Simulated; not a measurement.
HfSi₂P₄ (MoSi2N4-type monolayer) by several functionals

All numbers come from an electronic-structure code. The calculation is non-magnetic, and the structure need not be a phase that has been made.

HfSi₂P₄ as a MoSi2N4-type monolayer, relaxed with r2SCAN. The sheet's in-plane cell has a = 3.616 Å, b = 3.616 Å (γ = 120.0°), and its outermost atoms lie 9.32 Å apart along the normal. Hf is surrounded by 6 P at 2.58 Å; P is surrounded by 1 Si at 2.21 Å and 3 Hf at 2.58 Å; Si is surrounded by 4 P at 2.21–2.29 Å; P is surrounded by 3 Si at 2.29 Å.

```
CELL_PARAMETERS angstrom
3.61648 0.00000 0.00000
-1.80824 3.13196 0.00000
0.00000 0.00000 42.64681
ATOMIC_POSITIONS crystal
Hf 0.00000 0.00000 0.30483
P 0.33333 0.66667 0.34025
P 0.66667 0.33333 0.26941
Si 0.33333 0.66667 0.39209
Si 0.66667 0.33333 0.21756
P 0.66667 0.33333 0.41414
P 0.33333 0.66667 0.19552
```
Two periodic directions, a and b.

Relaxed lattice by functional, symmetry kept:
```json
{"functional": "PBE", "k mesh": "12×12×1", "a (Å)": "3.618", "thickness (Å)": "9.42"}
{"functional": "r2SCAN", "k mesh": "12×12×1", "a (Å)": "3.616", "thickness (Å)": "9.32"}
```

On this one geometry the levels give:

| level | k mesh | gap (eV) | kind | edges | least direct gap (eV) |
| --- | --- | --- | --- | --- | --- |
| PBE | 12×12×1 | none (overlap 1.05) | – | – | – |
| PBE+SOC | 12×12×1 | none (overlap 0.99) | – | – | – |
| r2SCAN | 12×12×1 | none (overlap 0.90) | – | – | – |

All runs use a smearing of 0.02 eV.
Wave cutoffs: 420 eV, 500 eV (r2SCAN).

r2SCAN gives no gap: the lowest nominally empty band dips 0.90 eV below the top of the last filled one (its bottom at M, the top at Γ), so the cell is a metal or semimetal at this level. With PBE+SOC the bands overlap by 0.99 eV (counted from 1, band 54 peaks at Γ and band 55 bottoms out at M): no gap.

No level opens a gap, but no hybrid is among them, and semilocal functionals can close a real gap.

Only the levels marked +SOC include spin-orbit coupling.

Run times: 5 timed runs behind this (inputs of 7 atoms) took 12 to 77 s of wall time each (median 50 s), on 4 threads of Arm Neoverse V1. Among them: PBE band structure, 12 s; r2SCAN single point, 21 s; PBE relaxation, 50 s; r2SCAN relaxation, 77 s. Launch command: `dft run input.yaml --threads 4 --pin off --max-ram 5529MiB --backend cpu --events-out ev --progress --plain --runs-dir out`. Each time covers all that its run computed. The hosts were shared, and the program was a development build.
